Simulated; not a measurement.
The calculation used DFT PBE, scalar-relativistic, plane waves, PAW. All cells share a 420 eV cutoff and Γ-centred k meshes spaced at most about 0.3 Å⁻¹ (about 0.25 or finer for metals, 2π included). No spin polarisation in the final relaxations.

All energies are static (0 K, no zero-point motion).

Two forms of ScSiTe3 were relaxed alike.

A.

Space group P4mm (No. 99). a = 5.092 Å, b = 5.092 Å, c = 7.038 Å, α = 90.00°, β = 90.00°, γ = 90.00°
| atom | site | symmetry | x | y | z |
| --- | --- | --- | --- | --- | --- |
| Sc | 1b | 4mm | 0.5000 | 0.5000 | 0.8674 |
| Si | 1a | 4mm | 0.0000 | 0.0000 | 0.9590 |
| Te | 2c | 2mm. | 0.5000 | 0.0000 | 0.0863 |
| Te | 1a | 4mm | 0.0000 | 0.0000 | 0.6093 |

B.

Space group Pm-3m (No. 221). a = 5.240 Å, b = 5.240 Å, c = 5.240 Å, α = 90.00°, β = 90.00°, γ = 90.00°
| atom | site | symmetry | x | y | z |
| --- | --- | --- | --- | --- | --- |
| Sc | 1a | m-3m | 0.0000 | 0.0000 | 0.0000 |
| Si | 1b | m-3m | 0.5000 | 0.5000 | 0.5000 |
| Te | 3c | 4/mm.m | 0.0000 | 0.5000 | 0.5000 |

Question: Which form is favoured at zero pressure, and by what margin per atom?

Answer: A is lower, by 0.30 eV/atom. A has space group P4mm (No. 99), 36.5 Å³/atom and no gap on its mesh; B has the cubic perovskite type, space group Pm-3m (No. 221), 28.8 Å³/atom and no gap. Counting Si or Te atoms around Sc (for each partner element, those within 1.25 times its shortest distance or 1.15 times the sum of covalent radii, where it is the nearest in units of that sum or under 1.3; the shortest distance is added where it is long for a bond), A has Sc 4 and B has Sc 12 from 3.7 Å. In A, Sc has 4 Te at 2.98 Å; Si is surrounded by 1 Te at 2.46 Å and 4 Te at 2.70 Å; Te on a site of symmetry 2mm is surrounded by 2 Si at 2.70 Å and 2 Sc at 2.98 Å; 1 more site not described. In B, Sc has 12 Te at 3.71 Å; Si has 6 Te at 2.62 Å; Te has 2 Si at 2.62 Å, 4 Sc at 3.71 Å and 8 Te at 3.71 Å. Both come from invented guesses.

No dispersion correction is applied, so the spacing and binding between layers, chains or molecules are poorly described (P4mm), and this can change margins and order among such cells. These runs have no spin–orbit coupling, which can matter for Te. Cells relaxed within their symmetry can be saddle points.

Of two of the runs behind this (PBE cell relaxation; inputs of 5 atoms), the shorter took 37 s of wall time and the longer 4.4 min, on one thread of Arm Neoverse V2. Launch command: `dft run input.yaml --threads 1 --pin off --max-ram 2560MiB --backend cpu --events-out ev --progress --plain --runs-dir out`. The hosts were shared with other jobs. The program was a development build.
